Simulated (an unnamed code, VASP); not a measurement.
Given: the input of a run of the unnamed code on CuO.

input.yaml

```yaml
crystal:
  lattice:
    - [3.22137386, 0.0, 0.0]
    - [-1.61068693, 2.7897916011, 0.0]
    - [0.0, 0.0, 4.489806506]
  atoms:
    - { symbol: Cu, position: [0.0, 0.0, 0.0] }
    - { symbol: Cu, position: [0.0, 0.0, 0.5] }
    - { symbol: O, position: [0.3333333333, 0.6666666667, 0.25] }
    - { symbol: O, position: [0.6666666667, 0.3333333333, 0.75] }
hamiltonian:
  xc: pbe
  pseudopotentials: { kind: paw }
kpoints:
  mp_grid: { grid: [10, 10, 6] }
scf:
  occupations: { method: fermi_dirac, width: 0.05 }
output:
  forces: true
  stress: true
  eigenvalues: true
```

Potentials or basis: unnamed-code PAW.

Run with:

```console
$ dft run input.yaml --threads 2 --pin off --max-ram 5120MiB --backend cpu --events-out ev --progress --plain --runs-dir out
```

Q: Translate it to VASP 6.6.1. Potentials there: VASP PAW PBE potentials, release 64 (Cu, O).

A: As run (the cutoff follows the program's own potentials):

Contents of INCAR:

```
SYSTEM = CuO
ALGO = Normal ; EDIFF = 1E-6
ENCUT = 520 ; GGA = PE
ISIF = 2 ; ISMEAR = -1
LASPH = .TRUE. ; LCHARG = .FALSE.
LREAL = .FALSE. ; LWAVE = .FALSE.
NBANDS = 25 ; NELM = 80
PREC = Accurate ; SIGMA = 0.05
```

The input KPOINTS:

```
k-points
0
G
  10 10 6
  0 0 0
```

The input POSCAR:

```
CuO
1.0
    3.2213738600      0.0000000000      0.0000000000
   -1.6106869300      2.7897916011      0.0000000000
    0.0000000000      0.0000000000      4.4898065060
Cu O
2 2
Direct
    0.0000000000      0.0000000000      0.0000000000
    0.0000000000      0.0000000000      0.5000000000
    0.3333333333      0.6666666667      0.2500000000
    0.6666666667      0.3333333333      0.7500000000
```

Potentials or basis: VASP PAW PBE potentials, release 64 (Cu, O).

Launch:

```bash
$ cat potpaw_PBE.64/Cu/POTCAR potpaw_PBE.64/O/POTCAR > POTCAR
$ mpirun -np 1 vasp_std > vasp.out
```

Both were run:

|  | VASP | unnamed code | unnamed code less VASP |
| --- | --- | --- | --- |
| gap on the k mesh at the Fermi level (eV) | none | none | - |
| pressure (GPa) | -0.4 | -0.7 | -0.29 |
| largest component of the traceless stress (GPa) | 28.45 | 28.25 | -0.200 |

A gap of «none» marks a metal or a gap that the smearing closes. The two sets of potentials don't hold the same shells in valence.

Caveats: the run has no spin polarisation; semilocal functionals often make such compounds metallic where correlation or magnetic order opens a gap, which also shifts bond lengths; the pressure holds a Pulay correction of +0.7 GPa for the finite cutoff (unnamed code).

Run times:

|  | unnamed code | VASP |
| --- | --- | --- |
| wall time | 3.4 s | not given |
| run on | 2 threads | 1 core |
| processor | AMD EPYC (Zen 3) | Intel Xeon 6975P-C (Granite Rapids) |
| launch command | `dft run input.yaml --threads 2 --pin off --max-ram 5632MiB --backend cpu --events-out ev --progress --plain --runs-dir out` | `mpirun -np 1 vasp_std > vasp.out` |

Each run was timed once on a host shared with other jobs, which can slow it. A time includes anything else that the run computed. The unnamed code was a development build. These times show the scale of the cost.
